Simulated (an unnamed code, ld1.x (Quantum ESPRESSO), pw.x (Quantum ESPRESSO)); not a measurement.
**Re (Z = 75): does the TM potential hold in the solid?**

rhenium, norm-conserving Troullier–Martins (Kleinman–Bylander form), made with ld1.x (Quantum ESPRESSO) 7.5 (PBE, scalar-relativistic). Core [Xe] 4f14, reference 5d5 6s2 6p0. Waves: 6s (bound): rc 2.60 bohr; 6p (bound, empty): rc 3.15 bohr; 5d (bound): rc 1.85 bohr. Local part: all-electron potential smoothed inside 2.40 bohr (lloc = -1). Core correction: none.

Crystal test: diamond Re in pw.x 7.5, no spin, 8³ k-points, Fermi–Dirac smearing 0.01 Ry, cutoffs 50/200 Ry. The reference is all-electron LAPW (unnamed code) with the same functional, mesh and smearing; V0 and B0 come from Birch–Murnaghan fits to the pressures at five volumes. Errors are pseudo minus all-electron; Δ is the rms difference of the E(V) curves that follow from these fits, minima aligned, over ±6 % about the mean V0. Mesh and smearing are coarse, so the numbers serve the comparison and aren't converged zero-temperature values; the lattice is a test structure that the element need not adopt.

All-electron: a0 = 5.652 Å (V0 = 22.57 Å³/atom), B0 = 176.6 GPa.

Problem. How far does the potential miss the all-electron equation of state?

Solution. mean pressure error (GPa): -4.16; a0 (Å): 5.605; a0 error (%): -0.83; B0 error (%): -2.8; Δ (meV/atom): 21.6. The largest radius (3.15 bohr) exceeds half the bond length (2.31 bohr), so the spheres overlap, which is one possible source of error among others. This is a poor potential for the solid. Note: ghost state, extra bound levels that the all-electron valence spectrum of the same l lacks: s at -1.08 eV. A true bound ghost makes a file unfit for plane-wave use. The logarithmic derivative shows an extra or strongly shifted pseudo pole above the reference energy (s near -0.10 Ry).

| V (Å³/atom) | P all-electron (GPa) | P pseudo (GPa) |
| --- | --- | --- |
| 21.456 | 9.93 | 4.61 |
| 22.020 | 4.57 | -0.08 |
| 22.585 | -0.13 | -4.21 |
| 23.150 | -4.26 | -7.84 |
| 23.714 | -7.88 | -11.03 |

Problem. At the middle volume, how do free energy and pressure move when the wave cutoff is lowered (ecutrho kept at four times it)?

Solution.

```tsv
cutoff (Ry)	shift of F (meV/atom)	shift of P (GPa)
22	+1654.8	-44.19
30	+175.6	-8.18
40	+1.8	-0.13
```

The run at the middle volume (29 k-points, 9 iterations) took about 22 s on one core of a shared host (Neoverse-N1, 64 threads, 124 GiB, load 58).
